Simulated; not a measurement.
# Ca3SnO: what a guessed cell relaxes into

Aim: relax a trial structure of Ca3SnO and see where it ends.

Program: an electronic-structure code. Level of theory: DFT PBE, scalar-relativistic, plane waves, PAW. These are calculated values, not measurements.

## Step 1: The structure to begin with

Symmetry: Pm-3m, No. 221, cubic system. Conventional cell: a = 4.882 Å, b = 4.882 Å, c = 4.882 Å, α = 90.00°, β = 90.00°, γ = 90.00°. Around Ca (site symmetry 4/mmm) lie 2 Sn at 2.44 Å and 8 Ca at 3.45 Å and 4 O at 3.45 Å. Sn (site symmetry m-3m) has 6 Ca at 2.44 Å as nearest neighbours. O (site symmetry m-3m) is surrounded by 12 Ca at 3.45 Å.

Structure file:

```cif
data_structure
_symmetry_space_group_name_H-M 'P 1'
_symmetry_Int_Tables_number 1
_cell_length_a 4.8822
_cell_length_b 4.8822
_cell_length_c 4.8822
_cell_angle_alpha 90.000
_cell_angle_beta 90.000
_cell_angle_gamma 90.000
_cell_volume 116.37
loop_
_atom_site_label
_atom_site_type_symbol
_atom_site_fract_x
_atom_site_fract_y
_atom_site_fract_z
_atom_site_occupancy
Ca1 Ca 0.50000 0.00000 0.00000 1
Ca2 Ca 0.00000 0.50000 0.00000 1
Ca3 Ca 0.00000 0.00000 0.50000 1
Sn1 Sn 0.00000 0.00000 0.00000 1
O1 O 0.50000 0.50000 0.50000 1
```

A structure generator made this guess: random cell by space group and Wyckoff sites (Pm-3m, No. 221). Its size is a rough estimate.

## Step 2: A first look at the guess

The input, input.yaml:

```yaml
crystal:
  lattice:
    - [4.88220328, 0.0, 0.0]
    - [0.0, 4.88220328, 0.0]
    - [0.0, 0.0, 4.88220328]
  atoms:
    - { symbol: Ca, position: [0.5, 0.0, 0.0] }
    - { symbol: Ca, position: [0.0, 0.5, 0.0] }
    - { symbol: Ca, position: [0.0, 0.0, 0.5] }
    - { symbol: Sn, position: [0.0, 0.0, 0.0] }
    - { symbol: O, position: [0.5, 0.5, 0.5] }
basis:
  ecutwfc: 420
kpoints:
  mp_grid: { grid: [4, 4, 4] }
hamiltonian:
  xc: pbe
scf:
  occupations: { method: gaussian, width: 0.1 }
  lower_state_search: "off"
output:
  forces: true
  stress: true
  eigenvalues: true
```

Run with:

```
$ dft run input.yaml --threads 1 --pin off --max-ram 2560MiB --backend cpu --events-out ev --progress --plain --runs-dir out
```

The program printed (excerpt; [...] marks lines left out):

```text
Warning: RAYON_NUM_THREADS=1 ignored (pool sized by the plan → 1); use --threads N
[...]
Pseudopotentials: kind: paw
Pseudopotential: Ca, paw, valence charge 10, recommended cutoff 420 eV (normal), Ca.paw
Pseudopotential: Sn, paw, valence charge 14, recommended cutoff 420 eV (normal), Sn.paw
Pseudopotential: O, paw, valence charge 6, recommended cutoff 420 eV (normal), O.paw
Functional definition: PBE
[...]
Crystal: 5 atoms, lattice volume = 116.372 Å³
Basis set: ecut = 420 eV, 2301 PW (Γ), exchange–correlation on 72×72×72 points (8 copies of the dense FFT grid, shifted against one another)
Bands: 30, of which v1, the nominal top of the filled ones, is band 25 counted from 1 (24 counted from 0)
Symmetry: 48 space group operations
Space group: Pm-3m (ITA 221), of the structure as read, at distance tolerance 4.9e-5 Å
k-points: 10 of 64
[...]
SCF iter   1: F=—  HF=-12034.240720 eV  |F-HF|=—  |Δ(HF+E_count)|=         —  Δρ=3.91e-3  dr2=4.48e-2  ethr=1.77e-3  ⟨swp⟩=8.8  Hψ=1576  notcnv=0
[...]
SCF iter   7: F=-12034.234072 eV  HF=-12034.234072 eV  |F-HF|=2.76e-8  |Δ(HF+E_count)|=   3.24e-7  Δρ=5.48e-6  dr2=5.49e-8  ethr=2.00e-10  ⟨swp⟩=8.8  Hψ=1538  notcnv=0
[...]
SCF converged after 7 iterations
Free energy (F): -12034.234072 eV
[...]
E sigma→0 (E₀):  -12034.230319 eV
Entropy (-TS):   -0.007506 eV (-1.501 meV/atom)
Fermi energy:    8.867568 eV
[...]
--- Forces (eV/Å), atoms counted from 1 ---
  atom   1  Ca    -0.00000000    -0.00000000     0.00000000
  atom   2  Ca     0.00000000     0.00000000    -0.00000000
  atom   3  Ca     0.00000000     0.00000000     0.00000000
  atom   4  Sn    -0.00000000     0.00000000    -0.00000000
  atom   5  O      0.00000000     0.00000000     0.00000000
[...]
--- Stress (GPa, compression-positive) ---
       33.577435       0.000000       0.000000
        0.000000      33.577435      -0.000000
        0.000000      -0.000000      33.577435
  P = ⅓ Tr σ = 33.5774 GPa (335.774 kbar)
--- Band table (eV; the first three rows and the last of 10) ---
[...]
```

Run time: 2.2 s. Hardware: 1 thread of Arm Neoverse V2, shared host; peak memory 0.35 GiB.

From the probe: pressure 33.6 GPa, largest force 0.00 eV/Å, gap on this mesh none (metal). A cheap, loose relaxation comes first.

## Step 3: Rough relaxation on the coarse mesh

input.yaml: that of step 2 with these lines changed.

```diff
@@ -24 +24,6 @@
   eigenvalues: true
+relax:
+  adjacent_minimum: "off"
+  f_tol: 0.04
+  max_steps: 70
+  cell: { stress_tol: 0.4 }
```

Run with:

```
$ dft run input.yaml --threads 1 --pin off --max-ram 2560MiB --backend cpu --events-out ev --progress --plain --runs-dir out
```

The program printed:

```text
Warning: RAYON_NUM_THREADS=1 ignored (pool sized by the plan → 1); use --threads N
Engine: dft, aarch64-unknown-linux-gnu
[... 5 set-up lines as earlier in the session ...]
  parameter kappa = 0.804
  parameter beta = 0.06672455060314922
  exchange = pbe_x(kappa = kappa, mu = beta*pi^2/3)
  correlation = pbe_c(beta = beta)
Crystal: 5 atoms, lattice volume = 116.372 Å³
Basis set: ecut = 420 eV, 2301 PW (Γ), exchange–correlation on 72×72×72 points (8 copies of the dense FFT grid, shifted against one another)
Bands: 30, of which v1, the nominal top of the filled ones, is band 25 counted from 1 (24 counted from 0)
[... 2 set-up lines as earlier in the session ...]
k-points: 10 of 64
Non-local potential: Ca, projectors of the file, l = 0: 3, l = 1: 2, l = 2: 2
Non-local potential: Sn, projectors of the file, l = 0: 2, l = 1: 2, l = 2: 2, l = 3: 2
Non-local potential: O, projectors of the file, l = 0: 2, l = 1: 2, l = 2: 1
PAW form: soft (Blöchl's): semilocal exchange-correlation on the pseudo side does not see the compensation charge
PAW one-centre angular grid: Ca, 110 points (default); XC on 64 Gauss nodes
PAW one-centre angular grid: Sn, 590 points (default); XC on 64 Gauss nodes
PAW one-centre angular grid: O, 110 points (default); XC on 64 Gauss nodes
Initial density: superposition of atomic densities (neutral atoms: chi_scale 0, normalization atom), corrected by the library's trained network
Initial wavefunctions: pseudopotential atomic-orbital guess
Functional: x = pbe(κ = 0.804, μ = 0.2195149727645171), c = pbe(β = 0.06672455060314922)
SCF iter   1: F=—  HF=-12034.240751 eV  |F-HF|=—  |Δ(HF+E_count)|=         —  Δρ=3.91e-3  dr2=4.47e-2  ethr=1.77e-3  ⟨swp⟩=9.1  Hψ=1588  notcnv=0
preconditioner: auto → Resta (q_TF=auto, 2.370 Å⁻¹)  ε∞=10.1  [insulator: Δε(μ)=0.621 eV  Ē_g=4.262 eV  σ=0.100 eV  W_gap=0.87  n_scr=26 (ndim 8)  ℏωp=12.9 eV  f_vac=0.001  D(μ)=1.50/eV (n_scr^D=6)  ε∞_Penn≈10.1]
SCF iter   2: F=—  HF=-12034.236678 eV  |F-HF|=—  |Δ(HF+E_count)|=   4.07e-3  Δρ=1.75e-3  dr2=1.16e-2  ethr=8.95e-5  ⟨swp⟩=1.4  Hψ=384  notcnv=0
SCF iter   3: F=—  HF=-12034.234266 eV  |F-HF|=—  |Δ(HF+E_count)|=   2.41e-3  Δρ=6.33e-4  dr2=1.44e-3  ethr=2.33e-5  ⟨swp⟩=1.9  Hψ=340  notcnv=0
SCF iter   4: F=—  HF=-12034.234065 eV  |F-HF|=—  |Δ(HF+E_count)|=   2.01e-4  Δρ=2.08e-4  dr2=6.13e-5  ethr=2.88e-6  ⟨swp⟩=1.9  Hψ=354  notcnv=0
SCF iter   5: F=—  HF=-12034.234071 eV  |F-HF|=—  |Δ(HF+E_count)|=   5.49e-6  Δρ=6.61e-5  dr2=6.18e-6  ethr=1.23e-7  ⟨swp⟩=2.0  Hψ=373  notcnv=0
SCF iter   6: F=—  HF=-12034.234072 eV  |F-HF|=—  |Δ(HF+E_count)|=   1.54e-6  Δρ=2.01e-5  dr2=4.76e-7  ethr=1.24e-8  ⟨swp⟩=2.3  Hψ=462  notcnv=0
SCF iter   7: F=-12034.234072 eV  HF=-12034.234072 eV  |F-HF|=2.08e-8  |Δ(HF+E_count)|=   2.98e-7  Δρ=5.58e-6  dr2=5.52e-8  ethr=2.00e-10  ⟨swp⟩=8.7  Hψ=1514  notcnv=0
SCF 1 converged in 7 iterations: F = -12034.234072 eV  dr2 = 5.52e-8
relax step   1: F+E_penalty+E_count = -12034.23407246 eV  Δ(F+E_penalty+E_count) = +0.000e0 eV  max|allowed force component| = 1.513e-28 eV/Å  Δτ_max = 0.0000 Å  P = +33.577 GPa  Ω = 116.372 Å³  (7 SCF iters, dr2 threshold 1.00e-7 eV, accepted)
Crystal: 5 atoms, lattice volume = 134.234 Å³
Basis set: ecut = 420 eV, 2601 PW (Γ), exchange–correlation on 72×72×72 points (8 copies of the dense FFT grid, shifted against one another)
Initial density: handed on by an earlier stage of this run
Initial wavefunctions: those handed on with the density
SCF iter   1: F=—  HF=-12037.565730 eV  |F-HF|=—  |Δ(HF+E_count)|=         —  Δρ=3.52e-2  dr2=3.07e0  ethr=3.10e-3  ⟨swp⟩=10.0  Hψ=1514  notcnv=0
preconditioner: auto → Resta (q_TF=auto, 2.314 Å⁻¹)  ε∞=8.5  [insulator: Δε(μ)=0.357 eV  Ē_g=4.381 eV  σ=0.100 eV  W_gap=0.67  n_scr=26 (ndim 8)  ℏωp=12.0 eV  f_vac=0.073  D(μ)=0.99/eV (n_scr^D=0)  ε∞_Penn≈8.5]
SCF iter   2: F=—  HF=-12037.408032 eV  |F-HF|=—  |Δ(HF+E_count)|=   1.58e-1  Δρ=4.53e-2  dr2=2.76e0  ethr=3.10e-3  ⟨swp⟩=2.9  Hψ=513  notcnv=0  defer=6
preconditioner: auto → LDOS  [insulator: Δε(μ)=0.694 eV  Ē_g=3.902 eV  σ=0.100 eV  W_gap=0.86  n_scr=26 (ndim 8)  ℏωp=12.0 eV  f_vac=0.068  D(μ)=1.49/eV (n_scr^D=6)  ε∞_Penn≈10.4  β→1.0]
SCF iter   3: F=—  HF=-12037.097602 eV  |F-HF|=—  |Δ(HF+E_count)|=   3.10e-1  Δρ=9.53e-3  dr2=1.21e-1  ethr=3.10e-3  ⟨swp⟩=2.0  Hψ=490  notcnv=0  defer=6
SCF iter   4: F=—  HF=-12037.082615 eV  |F-HF|=—  |Δ(HF+E_count)|=   1.50e-2  Δρ=7.41e-3  dr2=1.37e-1  ethr=2.41e-4  ⟨swp⟩=2.0  Hψ=418  notcnv=0  defer=6
SCF iter   5: F=—  HF=-12037.068980 eV  |F-HF|=—  |Δ(HF+E_count)|=   1.36e-2  Δρ=1.28e-3  dr2=4.05e-3  ethr=2.41e-4  ⟨swp⟩=1.3  Hψ=383  notcnv=0  defer=6
SCF iter   6: F=—  HF=-12037.068947 eV  |F-HF|=—  |Δ(HF+E_count)|=   3.25e-5  Δρ=2.55e-4  dr2=9.34e-5  ethr=8.09e-6  ⟨swp⟩=2.0  Hψ=342  notcnv=0  defer=6
SCF iter   7: F=—  HF=-12037.068774 eV  |F-HF|=—  |Δ(HF+E_count)|=   1.74e-4  Δρ=5.70e-5  dr2=4.92e-6  ethr=1.87e-7  ⟨swp⟩=2.0  Hψ=498  notcnv=0  defer=6
SCF iter   8: F=-12037.068774 eV  HF=-12037.068774 eV  |F-HF|=3.19e-8  |Δ(HF+E_count)|=   5.91e-7  Δρ=5.05e-6  dr2=4.58e-8  ethr=1.00e-9  ⟨swp⟩=8.4  Hψ=1433  notcnv=0
SCF 2 converged in 8 iterations: F = -12037.068774 eV  dr2 = 4.58e-8
relax step   2: F+E_penalty+E_count = -12037.06877438 eV  Δ(F+E_penalty+E_count) = -2.835e0 eV  max|allowed force component| = 5.101e-30 eV/Å  Δτ_max = 0.0000 Å  P = +18.824 GPa  Ω = 134.234 Å³  energy of the carried Pulay correction = -1.308e-2 eV  (8 SCF iters, dr2 threshold 5.00e-7 eV, accepted)
Crystal: 5 atoms, lattice volume = 153.837 Å³
Basis set: ecut = 420 eV, 2969 PW (Γ), exchange–correlation on 72×72×72 points (8 copies of the dense FFT grid, shifted against one another)
SCF iter   1: F=—  HF=-12039.138894 eV  |F-HF|=—  |Δ(HF+E_count)|=         —  Δρ=3.20e-2  dr2=2.96e0  ethr=3.10e-3  ⟨swp⟩=10.1  Hψ=1549  notcnv=0
preconditioner: auto → Resta (q_TF=auto, 2.262 Å⁻¹)  ε∞=8.4  [insulator: Δε(μ)=0.152 eV  Ē_g=4.110 eV  σ=0.100 eV  W_gap=0.58  n_scr=26 (ndim 8)  ℏωp=11.2 eV  f_vac=0.080  D(μ)=0.69/eV (n_scr^D=0)  ε∞_Penn≈8.4]
SCF iter   2: F=—  HF=-12039.132930 eV  |F-HF|=—  |Δ(HF+E_count)|=   5.96e-3  Δρ=5.01e-2  dr2=4.35e0  ethr=3.10e-3  ⟨swp⟩=2.8  Hψ=513  notcnv=0  defer=7
SCF iter   3: F=—  HF=-12038.763651 eV  |F-HF|=—  |Δ(HF+E_count)|=   3.69e-1  Δρ=1.16e-2  dr2=2.12e-1  ethr=3.10e-3  ⟨swp⟩=2.0  Hψ=493  notcnv=0  defer=5
SCF iter   4: F=—  HF=-12038.805012 eV  |F-HF|=—  |Δ(HF+E_count)|=   4.14e-2  Δρ=2.29e-2  dr2=1.24e0  ethr=4.24e-4  ⟨swp⟩=2.8  Hψ=476  notcnv=0  defer=5  recentre
SCF iter   5: F=—  HF=-12038.707833 eV  |F-HF|=—  |Δ(HF+E_count)|=   9.72e-2  Δρ=4.56e-3  dr2=6.77e-2  ethr=4.24e-4  ⟨swp⟩=2.2  Hψ=482  notcnv=0  defer=7
SCF iter   6: F=—  HF=-12038.704246 eV  |F-HF|=—  |Δ(HF+E_count)|=   3.59e-3  Δρ=2.02e-3  dr2=1.08e-2  ethr=1.35e-4  ⟨swp⟩=1.6  Hψ=321  notcnv=0  defer=7
SCF iter   7: F=—  HF=-12038.703544 eV  |F-HF|=—  |Δ(HF+E_count)|=   7.02e-4  Δρ=4.68e-4  dr2=7.87e-4  ethr=2.15e-5  ⟨swp⟩=1.9  Hψ=317  notcnv=0  defer=7
SCF iter   8: F=—  HF=-12038.703534 eV  |F-HF|=—  |Δ(HF+E_count)|=   1.05e-5  Δρ=2.33e-4  dr2=1.62e-4  ethr=1.57e-6  ⟨swp⟩=2.0  Hψ=312  notcnv=0  defer=7
SCF iter   9: F=—  HF=-12038.703421 eV  |F-HF|=—  |Δ(HF+E_count)|=   1.12e-4  Δρ=1.10e-4  dr2=3.63e-5  ethr=3.25e-7  ⟨swp⟩=1.7  Hψ=309  notcnv=0  defer=7
SCF iter  10: F=—  HF=-12038.703419 eV  |F-HF|=—  |Δ(HF+E_count)|=   2.53e-6  Δρ=1.42e-5  dr2=8.06e-7  ethr=7.26e-8  ⟨swp⟩=2.0  Hψ=322  notcnv=0  defer=7
SCF iter  11: F=-12038.703419 eV  HF=-12038.703419 eV  |F-HF|=3.70e-9  |Δ(HF+E_count)|=   6.14e-8  Δρ=1.94e-6  dr2=8.17e-9  ethr=1.00e-9  ⟨swp⟩=10.1  Hψ=1271  notcnv=0
SCF 3 converged in 11 iterations: F = -12038.703419 eV  dr2 = 8.17e-9
relax step   3: F+E_penalty+E_count = -12038.70341867 eV  Δ(F+E_penalty+E_count) = -1.635e0 eV  max|allowed force component| = 1.277e-29 eV/Å  Δτ_max = 0.0000 Å  P = +8.860 GPa  Ω = 153.837 Å³  energy of the carried Pulay correction = -2.547e-2 eV  (11 SCF iters, dr2 threshold 5.00e-7 eV, accepted)
[... 15 lines left out ...]
relax step   4: F+E_penalty+E_count = -12039.37470759 eV  Δ(F+E_penalty+E_count) = -6.713e-1 eV  max|allowed force component| = 5.100e-30 eV/Å  Δτ_max = 0.0000 Å  P = +1.976 GPa  Ω = 174.931 Å³  energy of the carried Pulay correction = -3.697e-2 eV  (11 SCF iters, dr2 threshold 5.00e-7 eV, accepted)
[... 14 lines left out ...]
relax step   5: F+E_penalty+E_count = -12039.41810920 eV  Δ(F+E_penalty+E_count) = -4.340e-2 eV  max|allowed force component| = 7.527e-30 eV/Å  Δτ_max = 0.0000 Å  P = +0.157 GPa  Ω = 182.089 Å³  energy of the carried Pulay correction = -4.052e-2 eV  (9 SCF iters, dr2 threshold 5.00e-7 eV, accepted)
[... 13 lines left out ...]
relax step   6: F+E_penalty+E_count = -12039.77953876 eV  Δ(F+E_penalty+E_count) = -3.614e-1 eV  max|allowed force component| = 1.147e-29 eV/Å  Δτ_max = 0.0000 Å  P = +2.336 GPa  Ω = 182.089 Å³  stress off target by 2.34e0 GPa  SCF on the basis re-selected at this cell (its energy is not comparable with the rows above)  (8 SCF iters)
[... 16 lines left out ...]
relax step   7: F+E_penalty+E_count = -12039.86787664 eV  Δ(F+E_penalty+E_count) = -8.834e-2 eV  max|allowed force component| = 1.454e-29 eV/Å  Δτ_max = 0.0000 Å  P = +0.808 GPa  Ω = 191.848 Å³  energy of the carried Pulay correction = -5.527e-3 eV  (10 SCF iters, dr2 threshold 5.00e-7 eV, accepted)
[... 13 lines left out ...]
relax step   8: F+E_penalty+E_count = -12039.87855107 eV  Δ(F+E_penalty+E_count) = -1.067e-2 eV  max|allowed force component| = 9.585e-30 eV/Å  Δτ_max = 0.0000 Å  P = +0.004 GPa  Ω = 198.124 Å³  energy of the carried Pulay correction = -1.035e-2 eV  (8 SCF iters, dr2 threshold 5.00e-7 eV, accepted)
iter 1 solved again at ethr=4.22e-6 eV; its pass at ethr=3.10e-3 eV (dr2=2.11e-3 eV) is discarded
SCF iter   1: F=—  HF=-12039.889046 eV  |F-HF|=—  |Δ(HF+E_count)|=         —  Δρ=3.41e-4  dr2=8.22e-5  ethr=4.22e-6  ⟨swp⟩=3.1  Hψ=2449  notcnv=0
preconditioner: auto → Resta (q_TF=auto, 2.169 Å⁻¹)  ε∞=9.5  [insulator: Δε(μ)=0.482 eV  Ē_g=3.387 eV  σ=0.100 eV  W_gap=0.67  n_scr=32 (ndim 8)  ℏωp=9.9 eV  f_vac=0.041  D(μ)=0.48/eV (n_scr^D=0)  ε∞_Penn≈9.5]
SCF iter   2: F=—  HF=-12039.889198 eV  |F-HF|=—  |Δ(HF+E_count)|=   1.52e-4  Δρ=4.16e-4  dr2=4.92e-4  ethr=1.64e-7  ⟨swp⟩=2.0  Hψ=381  notcnv=0
SCF iter   3: F=—  HF=-12039.889196 eV  |F-HF|=—  |Δ(HF+E_count)|=   1.39e-6  Δρ=1.43e-4  dr2=1.53e-5  ethr=1.64e-7  ⟨swp⟩=2.0  Hψ=381  notcnv=0
SCF iter   4: F=—  HF=-12039.889264 eV  |F-HF|=—  |Δ(HF+E_count)|=   6.74e-5  Δρ=2.07e-5  dr2=6.74e-7  ethr=3.06e-8  ⟨swp⟩=2.0  Hψ=381  notcnv=0
SCF iter   5: F=—  HF=-12039.889264 eV  |F-HF|=—  |Δ(HF+E_count)|=   2.81e-7  Δρ=2.31e-6  dr2=1.36e-8  ethr=1.35e-9  ⟨swp⟩=2.0  Hψ=381  notcnv=0
SCF iter   6: F=—  HF=-12039.889264 eV  |F-HF|=—  |Δ(HF+E_count)|=   2.13e-8  Δρ=8.77e-7  dr2=3.25e-9  ethr=6.40e-12  ⟨swp⟩=7.0  Hψ=1240  notcnv=0
SCF iter   7: F=-12039.889264 eV  HF=-12039.889264 eV  |F-HF|=3.24e-10  |Δ(HF+E_count)|=   4.39e-9  Δρ=5.43e-7  dr2=1.07e-9  ethr=6.40e-12  ⟨swp⟩=4.0  Hψ=867  notcnv=0
SCF 9 converged in 7 iterations: F = -12039.889264 eV  dr2 = 1.07e-9
relax step   9: F+E_penalty+E_count = -12039.88926412 eV  Δ(F+E_penalty+E_count) = -1.071e-2 eV  max|allowed force component| = 7.829e-30 eV/Å  Δτ_max = 0.0000 Å  P = +0.012 GPa  Ω = 198.124 Å³  stress off target by 1.24e-2 GPa  SCF on the basis re-selected at this cell (its energy is not comparable with the rows above)  (7 SCF iters)
basis re-selected at this cell: Δ(F+E_penalty+E_count) = -1.071e-2 eV, ΔP = +0.008 GPa vs the last step (what re-selecting the basis moved, of the pressure what is left beyond the Pulay correction that the steps carried, after the strain that the cell walked since its last selection, with what the two solves' SCF thresholds leave and, on support functions, any second-order correction that the steps lacked; it is no measure of the basis error at this ecutwfc). This SCF's stress stands 1.24e-2 GPa from its target on what of the cell is left free (relax.cell.stress_tol is 4.00e-1 GPa) and its largest allowed force component is 7.83e-30 eV/Å (relax.f_tol is 4.00e-2 eV/Å): within both
SCF converged after 7 iterations
Free energy (F): -12039.889264 eV
Harris-Foulkes:  -12039.889264 eV  (|F-HF|=3.24e-10)
Internal energy: -12039.886842 eV  (E = F + TS)
E sigma→0 (E₀):  -12039.888053 eV
Entropy (-TS):   -0.002422 eV (-0.484 meV/atom)
Fermi energy:    3.679332 eV
--- Per-component energies (eV) ---
  E_band       = -741.087405
  E_kinetic    = 1186.364238
  E_local      = -4907.768543  (includes V_loc(G=0)·N_el)
  E_nonlocal   = 207.016719
  E_hartree    = 2028.323977
  E_xc         = -864.423795
  E_vxc        = -698.890566  (∫ρ·V_xc dr)
  E_paw        = -6868.636541  (= ΣΔE_a)
  E_vpaw       = -584.460428  (= ΣTr[D̂ρ^β])
  E_aug_tail   = 0.002229  (compensation charges beyond the density's cutoff)
  E_ewald      = -2820.765127
  E_smearing   = -0.002422  (= −TS)
  E_closure    = -0.000000  (closes the sum)
  Σ components = -12039.889264   (vs F -12039.889264, Δ=0.00e0)
--- Forces (eV/Å), atoms counted from 1 ---
  atom   1  Ca     0.00000000     0.00000000    -0.00000000
  atom   2  Ca    -0.00000000     0.00000000    -0.00000000
  atom   3  Ca    -0.00000000    -0.00000000    -0.00000000
  atom   4  Sn     0.00000000    -0.00000000     0.00000000
  atom   5  O     -0.00000000    -0.00000000     0.00000000
  max |Σ_I F_I| component: 8.18e-30 eV/Å
--- Stress (GPa, compression-positive) ---
        0.012431       0.000000       0.000000
        0.000000       0.012431       0.000000
        0.000000       0.000000       0.012431
  P = ⅓ Tr σ = 0.0124 GPa (0.124 kbar)
--- Band table (eV; the first three rows and the last of 10) ---
  k-point 0: bands = ["-38.3450", "-38.3382", "-38.3382", "-19.3950", "-19.3950", "-19.3950", "-19.3813", "-19.3813", "-19.3813", "-19.2503", "-19.2503", "-19.2503", "-16.6648", "-16.6648", "-16.6004", "-16.6004", "-16.6004", "-11.0480", "-3.6580", "2.8677", "2.8677", "2.8677", "3.2426", "3.6488", "3.6488", "3.6488", "4.7480", "4.7480", "4.8508", "4.8508"]
  k-point 1: bands = ["-38.3441", "-38.3390", "-38.3382", "-19.3928", "-19.3927", "-19.3927", "-19.3829", "-19.3829", "-19.3815", "-19.2737", "-19.2518", "-19.2518", "-16.6648", "-16.6377", "-16.6004", "-16.5988", "-16.5988", "-11.0474", "-3.5206", "2.1251", "2.8899", "2.8899", "2.9289", "3.4157", "3.4157", "4.1297", "4.9187", "5.0257", "5.0678", "5.1419"]
  k-point 2: bands = ["-38.3427", "-38.3402", "-38.3382", "-19.3895", "-19.3883", "-19.3883", "-19.3868", "-19.3868", "-19.3817", "-19.2979", "-19.2532", "-19.2532", "-16.6648", "-16.6109", "-16.6004", "-16.5973", "-16.5973", "-11.0468", "-3.3660", "1.5196", "2.7900", "2.9340", "2.9340", "3.2142", "3.2142", "4.8791", "4.8837", "4.9966", "5.3872", "5.3872"]
  k-point 9: bands = ["-38.3402", "-38.3402", "-38.3402", "-19.4103", "-19.4103", "-19.4103", "-19.3638", "-19.3638", "-19.3638", "-19.3284", "-19.2827", "-19.2827", "-16.5942", "-16.5942", "-16.5942", "-16.5829", "-16.5829", "-11.0456", "-2.7191", "1.4819", "1.4819", "1.4819", "3.0240", "3.0240", "3.0240", "5.2214", "5.8377", "5.8377", "5.8377", "5.9153"]
--- Relaxed structure (7 steps of the walk, 7 accepted, 2 SCFs on fresh bases) ---
  F+E_penalty+E_count = -12039.88926412 eV   max|allowed force component| = 7.829e-30 eV/Å   (the final SCF, on the basis selected at the relaxed cell)
  cell:  # Å, volume = 198.1238 Å³
    - [5.8296908194169585, -2.6722277978372894e-33, 3.3382785702712086e-33]
    - [-1.6450651608307635e-33, 5.8296908194169585, 5.135813185032629e-34]
    - [1.79753461476142e-33, 5.135813185032629e-34, 5.8296908194169585]
  atoms:
    - { symbol: Ca, position: [0.5, 4.286679093175062e-34, 9.99348500249395e-35] }
    - { symbol: Ca, position: [-5.246579626307973e-34, 0.5, 6.70615440956839e-35] }
    - { symbol: Ca, position: [-3.734407553561919e-34, -5.785701843551033e-35, 0.5] }
    - { symbol: Sn, position: [5.470118106629925e-34, -2.6824617638279367e-34, -1.3017829147988552e-34] }
    - { symbol: O, position: [0.5, 0.5, 0.5] }
```

Wall time 29 s (1 thread of Arm Neoverse V2, shared host); peak memory 0.42 GiB.

Relaxation path:

```
step  E - E(step 1) (eV/cell)  largest force component (eV/Å)  pressure (GPa)  volume (Å³)
   1                   0.0000                          0.0000           33.58       116.37
   2                  -2.8347                          0.0000           18.82       134.23
   3                  -4.4693                          0.0000            8.86       153.84
   4                  -5.1406                          0.0000            1.98       174.93
   5                  -5.1840                          0.0000            0.16       182.09
   6                  -5.5455                          0.0000            2.34       182.09
   7                  -5.6338                          0.0000            0.81       191.85
   8                  -5.6445                          0.0000            0.00       198.12
   9                  -5.6552                          0.0000            0.01       198.12
```

Step 1 is the start. Steps 6, 9 each repeat the geometry before them on a plane-wave basis chosen anew, so the energy can jump there without any move.

|  | before | after | change |
| --- | --- | --- | --- |
| a (Å) | 4.882 | 5.830 | +19.4 % |
| b (Å) | 4.882 | 5.830 | +19.4 % |
| c (Å) | 4.882 | 5.830 | +19.4 % |
| volume (Å³/atom) | 23.27 | 39.62 | +70.3 % |
| shortest distance (Å) | 2.441 | 2.915 | +19.4 % |
| space group (0.01 Å) | Pm-3m | Pm-3m | same |

Forces and stress were held to the start's 48 operations: a distortion of lower symmetry was not tested.

(Part 1 of 2 ends here.)
